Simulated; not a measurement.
An input:

```yaml
crystal:
  lattice:
    - [2.5735302288, 0.0, 0.0]
    - [0.0, 2.5735302288, 0.0]
    - [0.0, 0.0, 2.5735302288]
  atoms:
    - { symbol: Ag, position: [0.0, 0.0, 0.0] }
hamiltonian:
  xc: pbesol
  pseudopotentials:
    kind: paw
    paw:
      Ag: "pseudopotentials/Ag.paw"
basis:
  ecutwfc: 420
  fft_grid_basis: typed
kpoints:
  mp_grid: { grid: [13, 13, 13], shift: [0, 0, 0] }
magnetization:
  spin_polarized: false
scf:
  occupations: { method: fermi_dirac, width: 0.1 }
  lower_state_search: "off"
output:
  stress: true
  write_density: true
  write_potential: true
  elf: true
  volumetric_format: npy
```

and its output:

```
Warning: the record states the generating functional pbe (its physics header spells it `PBE`), which answers neither for hamiltonian.xc's functional nor for the pbesol family's — results may be inconsistent (PPs are generated against a specific XC)
Engine: dft, aarch64-unknown-linux-gnu
Pseudopotentials: kind: paw
Pseudopotential: Ag, paw, valence charge 19, recommended cutoff 420 eV (normal) 
Functional definition: PBEsol
  exchange = pbesol_x
  correlation = pbesol_c
Crystal: 1 atoms, lattice volume = 17.045 Å³
Basis set: ecut = 420 eV, 341 PW (Γ)
Bands: 14, of which v1, the nominal top of the filled ones, is band 10 counted from 1 (9 counted from 0)
Symmetry: 48 space group operations
Space group: Pm-3m (ITA 221), of the structure as read, at distance tolerance 2.6e-5 Å
k-points: 84 of 2197
Non-local potential: Ag, projectors of the file, l = 0: 3, l = 1: 2, l = 2: 2, l = 3: 1
PAW form: soft (Blöchl's): semilocal exchange-correlation on the pseudo side does not see the compensation charge
PAW frozen core: Ag, regenerated for the run's functional, and the local potential with it (the file was generated under x = pbe(κ = 0.804, μ = 0.2195149727645171), c = pbe(β = 0.06672455060314922))
PAW one-centre angular grid: Ag, 590 points (default); XC on 64 Gauss nodes
Initial density: superposition of atomic densities (neutral atoms: chi_scale 0, normalization atom), corrected by the library's trained network
Initial wavefunctions: pseudopotential atomic-orbital guess
Functional: x = pbesol(κ = 0.804, μ = 0.12345679012345678), c = pbesol(β = 0.046)
SCF iter   1: F=—  HF=-7521.754041 eV  |F-HF|=—  |Δ(HF+E_count)|=         —  Δρ=1.04e-2  dr2=1.73e-2  ethr=1.77e-3  ⟨swp⟩=4.6  Hψ=5811  notcnv=0
SCF iter   2: F=—  HF=-7521.749285 eV  |F-HF|=—  |Δ(HF+E_count)|=   4.76e-3  Δρ=2.91e-3  dr2=1.59e-3  ethr=9.10e-5  ⟨swp⟩=1.6  Hψ=2071  notcnv=0
SCF iter   3: F=—  HF=-7521.748791 eV  |F-HF|=—  |Δ(HF+E_count)|=   4.94e-4  Δρ=9.03e-4  dr2=5.31e-5  ethr=8.36e-6  ⟨swp⟩=2.3  Hψ=1548  notcnv=0
SCF iter   4: F=—  HF=-7521.748792 eV  |F-HF|=—  |Δ(HF+E_count)|=   7.34e-7  Δρ=1.42e-4  dr2=1.58e-6  ethr=2.80e-7  ⟨swp⟩=2.5  Hψ=2069  notcnv=0
iter 5 did not close the SCF: its close was put off for the readings that it lacked (scf_convergence_deferred on its scf_iter line)
SCF iter   5: F=-7521.748792 eV  HF=-7521.748792 eV  |F-HF|=5.50e-10  |Δ(HF+E_count)|=   2.42e-7  Δρ=4.72e-6  dr2=1.39e-9  ethr=8.30e-9  ⟨swp⟩=2.0  Hψ=1904  notcnv=0
SCF iter   6: F=-7521.748792 eV  HF=-7521.748792 eV  |F-HF|=1.18e-11  |Δ(HF+E_count)|=   1.51e-9  Δρ=4.54e-7  dr2=2.11e-11  ethr=7.31e-12  ⟨swp⟩=4.5  Hψ=5767  notcnv=0
SCF 1 converged in 6 iterations: F = -7521.748792 eV  dr2 = 2.11e-11
SCF converged after 6 iterations
Free energy (F): -7521.748792 eV
Harris-Foulkes:  -7521.748792 eV  (|F-HF|=1.18e-11)
Internal energy: -7521.738526 eV  (E = F + TS)
E sigma→0 (E₀):  -7521.743659 eV
Entropy (-TS):   -0.010266 eV (-10.266 meV/atom)
Fermi energy:    17.041239 eV
--- Per-component energies (eV) ---
  E_band       = -239.934935
  E_kinetic    = 529.772380
  E_local      = -2293.923383  (includes V_loc(G=0)·N_el)
  E_nonlocal   = 82.424992
  E_hartree    = 1044.460870
  E_xc         = -184.431147
  E_vxc        = -235.380842  (∫ρ·V_xc dr)
  E_paw        = -3834.837609  (= ΣΔE_a)
  E_vpaw       = -411.750388  (= ΣTr[D̂ρ^β])
  E_aug_tail   = 0.000289  (compensation charges beyond the density's cutoff)
  E_ewald      = -2865.527657
  E_core_change = 0.322739  (= ΣΔE_core)
  E_smearing   = -0.010266  (= −TS)
  E_closure    = 0.000000  (closes the sum)
  Σ components = -7521.748792   (vs F -7521.748792, Δ=0.00e0)
--- Stress (GPa, compression-positive) ---
       16.130913       0.000000       0.000000
        0.000000      16.130913       0.000000
        0.000000       0.000000      16.130913
  P = ⅓ Tr σ = 16.1309 GPa (161.309 kbar)
--- Band table (eV; the first three rows and the last of 84) ---
  k-point 0: bands = ["-74.8471", "-38.1912", "-38.1912", "-38.1912", "9.3979", "10.3288", "10.3288", "14.4143", "14.4143", "14.4143", "32.4076", "32.4076", "32.4076", "38.4188"]
  k-point 1: bands = ["-74.8454", "-38.2097", "-38.1897", "-38.1897", "9.5490", "10.3517", "10.4478", "14.3263", "14.3263", "14.4215", "31.1066", "32.6517", "32.6517", "38.1377"]
  k-point 2: bands = ["-74.8407", "-38.2607", "-38.1856", "-38.1856", "9.9149", "10.4158", "10.8702", "14.0899", "14.0899", "14.4413", "28.6829", "33.3496", "33.3496", "37.4161"]
  k-point 83: bands = ["-74.7611", "-38.4391", "-38.4388", "-38.4388", "11.0106", "11.0496", "11.0496", "15.4247", "15.4247", "25.8991", "26.8108", "26.8108", "27.3232", "33.2024"]
```

The PBEsol equation of state behind this took 0.97 s on 2 threads of Arm Neoverse V1. The host was shared, so the time is rough. The program was a development build.
